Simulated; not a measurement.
RbSnBr₃ (cubic perovskite), relaxed with r2SCAN, was run under altered settings. All numbers are computed, without spin polarisation but where a row says otherwise.

```
CELL_PARAMETERS angstrom
5.82008 0.00000 0.00000
0.00000 5.82008 0.00000
0.00000 0.00000 5.82008
ATOMIC_POSITIONS crystal
Rb 0.00000 0.00000 0.00000
Sn 0.50000 0.50000 0.50000
Br 0.50000 0.50000 0.00000
Br 0.50000 0.00000 0.50000
Br 0.00000 0.50000 0.50000
```

The base run's other keys:
```yaml
kpoints:
  mp_grid: { grid: [2, 2, 2] }
hamiltonian:
  xc: hse06
scf:
  occupations: { method: fixed }
  n_extra_bands: 5
```

It takes 14 iterations with 3887 plane waves at 420 eV and 4 k points, and leaves a mean stress of +1.80 GPa. The gap over this mesh is 1.025 eV. It ran on 4 threads of Arm Neoverse N1, on a shared host.

Outcomes, with energy and stress as changes against the base:
```tsv
setting	outcome	ΔF (meV/atom)	Δ mean stress (GPa)	gap on the mesh (eV)	iterations	wall time
scf.exx.ecutfock_ratio: 4	converged	0.0	0.0	1.025	14	17 s
hamiltonian.xc: cam_b3lyp	converged	–	+0.4	3.762	16	21 s
kpoints.mp_grid.shift: [0, 0, 0.5]	converged, warned	-108	-1.1	2.160	13	16 s
```
A dash marks a value that wasn't obtained or can't be compared. Stress is positive in compression. Its mean hides that meshes of lower symmetry stress the axes unequally. The base took 17 s. The base's mesh is coarse for a hybrid, so its own values aren't converged.

- hamiltonian.xc: cam_b3lyp. The mean stress moves by +0.4 GPa and the gap on the mesh by +2.737 eV (to 3.762). It's another functional on the same cell, so totals aren't comparable.
- kpoints.mp_grid.shift: [0, 0, 0.5]. The free energy moves by -108 meV an atom, the mean stress by -1.1 GPa (single components by up to 3.2) and the gap on the mesh by +1.135 eV (to 2.160). The mesh breaks the crystal's symmetry, so the stress, and any force that symmetry no longer fixes, lose it too. The gap changes mostly because other points are sampled; a mesh that misses a band edge overestimates it. Warned: symmetry narrowed by mesh.

Within 1 meV an atom, 0.1 GPa and 0.005 eV of the base stay: scf.exx.ecutfock_ratio: 4.

Spin-orbit coupling is left out, which matters wherever the heavy atoms make up the band edges.

The program warns that its thresholds are loose for a hybrid's stress.

The meshes of the hybrids are coarse, so their gaps aren't converged to the digits shown.
